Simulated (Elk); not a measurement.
## A metal with nuclear charge 78.70 (Pt–Au)

The nuclei carry fractional charges, and the cell as many electrons: an alchemical model of alloying.

Elk 11.2.3 (with local patches), all-electron APW+lo, PBE, scalar-relativistic bands, R·Kmax = 7.5, lmax = 8, energies extrapolated to zero smearing, Fermi–Dirac smearing of 0.082 eV, spheres of 2.48 bohr, meshes bcc 17×17×17, fcc 16×16×16, hcp 15×15×9; all structures at 16.23 Å³/atom, hcp at c/a = 1.62. For eight real non-magnetic metals such differences agreed with a second LAPW code within 2 meV/atom on the same meshes, but the meshes themselves leave up to 10 meV/atom. N(EF) comes from the interpolated density of states. The volume was set, not relaxed.

Question: Which structure is lowest at this volume?

Answer: fcc, 23 meV/atom below hcp:

```tsv
structure	E − E(bcc, no spin) (meV/atom)	N(EF), interpolated DOS (states/eV/atom)
bcc	0.0	0.32
fcc	-37.0	0.29
hcp	-14.5	0.30
```

Run times: 3 timed runs behind this took 28 to 70 s of wall time each, on one thread of Arm Neoverse V1. Launch command: `OMP_NUM_THREADS=1 elk`. The hosts were shared with other jobs, which can slow a run.
